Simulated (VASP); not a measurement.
# P₂: constrained RPA: how the levels kept from screening move one pair's Coulomb integrals

P₂, molecule in box, 2 atoms in the cell. PBE, constrained RPA for the effective Coulomb interaction; PAW potentials P_GW (PBE set).

Room added around the molecule (Å): 8; Target states: HOMO-2 to LUMO+1; Empty bands asked for: 190; Cutoff of the response function (eV): 80.

## Input

INCAR.step1:
```
ENCUT = 350
PREC = Accurate
ISMEAR = -1
SIGMA = 0.02
LASPH = True
EDIFF = 1E-7
GGA = PE
ALGO = Normal
NELM = 150
LWAVE = True
LCHARG = False
```

INCAR.step2, as INCAR.step1 but for:
```
- NELM = 150
+ NELM = 40
+ NELMIN = 12
+ NBANDS = 195
+ LOPTICS = True
```

INCAR.step3:
```
ENCUT = 350
PREC = Accurate
ISMEAR = -1
SIGMA = 0.02
LASPH = True
GGA = PE
ALGO = CRPA
NBANDS = 196
ENCUTGW = 80
PRECFOCK = Fast
LOCALIZED_BASIS = BLOCH
LWAVE = False
LCHARG = False
NTARGET_STATES = 3 4 5 6 7
```

INCAR.step4, as INCAR.step3 but for:
```
+ NCRPA_BANDS = 3 4 5 6 7
```

INCAR.step6 changes the same tag again: NCRPA_BANDS = 3 4 5 6 7 8.

KPOINTS:
```
k-points
0
Gamma
  1 1 1
```

POSCAR:
```
P
1.0
    8.0000000000      0.0000000000      0.0000000000
    0.0000000000      8.0000000000      0.0000000000
    0.0000000000      0.0000000000      9.8900000000
P
2
Direct
    0.5000000000      0.5000000000      0.4042770400
    0.5000000000      0.5000000000      0.5957229600
```

Commands (each step's output is kept before the next begins):
```
cat potpaw_PBE.64/P_GW/POTCAR > POTCAR
cp INCAR.step1 INCAR
mpirun -np 4 vasp_std > vasp.out
cp INCAR.step2 INCAR
mpirun -np 4 vasp_std > vasp.out
cp INCAR.step3 INCAR
mpirun -np 4 vasp_std > vasp.out
rm WFULL*.tmp
cp INCAR.step4 INCAR
mpirun -np 4 vasp_std > vasp.out
rm WFULL*.tmp
mpirun -np 4 vasp_std > vasp.out
rm WFULL*.tmp
cp INCAR.step6 INCAR
mpirun -np 4 vasp_std > vasp.out
```

## Result

- Smallest screened Coulomb mean in the table (eV): 6.97
- Largest (eV): 7.16

The same integrals with different levels kept from screening:

| Transitions left out of the screening | Number of target states | Screened Coulomb mean (eV) | Screened exchange between states (eV) | Bare exchange between states (eV) |
|---|---|---|---|---|
| nothing | 5 | 6.97 | 0.33 | 0.82 |
| HOMO-2 to LUMO+1 (bands 3 to 7) | 5 | 7.04 | 0.54 | 0.82 |
| HOMO-2 to LUMO+2 (bands 3 to 8) | 5 | 7.16 | 0.54 | 0.82 |

Target levels:

| Band | Energy (eV) | Occupation |
|---|---|---|
| 3 | -6.57 | 1.00 |
| 4 | -6.48 | 1.00 |
| 5 | -6.48 | 1.00 |
| 6 | -2.78 | 0.00 |
| 7 | -2.78 | 0.00 |

VASP 6.6.1 took 56 s on 4 cores (Intel Xeon Platinum 8488C (Sapphire Rapids)), a shared host.
